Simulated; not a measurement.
## BaTe, a known structure type with other elements, at an estimated volume

```yaml
crystal:
  lattice:
    - [0.00000, 3.41050, 3.41050]
    - [3.41050, 0.00000, 3.41050]
    - [3.41050, 3.41050, 0.00000]
  atoms:
    - { symbol: Te, position: [0.25000, 0.25000, 0.25000] }
    - { symbol: Ba, position: [0.00000, 0.00000, 0.00000] }
```

Level: PBE, no spin polarisation; 420 eV; 7×7×7 Γ-centred mesh; fermi-dirac occupations (width 0.0475 eV); the program, fixed geometry.

(1) What is the band gap?

(2) What is the formation energy?

(3) What do density and ELF say about some of the short contacts?

(4) How is the charge shared?

(5) Is the cell too large or too small?

Origin: a known structure type with other elements, at an estimated volume, so it need not be a known compound. Caveats: no spin-orbit coupling, which can shift this gap by tenths of an eV; the mesh misses a band edge that the path finds; atoms or cell far from equilibrium.

Results:

(1) The gap is 2.40 eV, direct at the points sampled.

(2) -0.76 eV an atom against the elements' usual phases (free molecules for gases, crystals otherwise, with no correction for O₂ or N₂), so it is bound against them; other compounds may still compete. Relaxing would lower it.

(3) Te–Ba at 2.95 Å: least valence density 0.30 e/Å³ and ELF 0.28 there. These are pseudo-fields; inside the PAW spheres they differ from the all-electron ones.

(4) Bader charges in e: Ba +1.16, Te -1.16. In the mean Ba gives up most and Te takes most.

(5) The pressure is 17.4 GPa (compression positive), so with the atoms held at these fractions the cell would first expand.

Run time: the run behind this (2 atoms in its input) took 20 s of wall time on one thread (processor not recorded). The program was a development build.
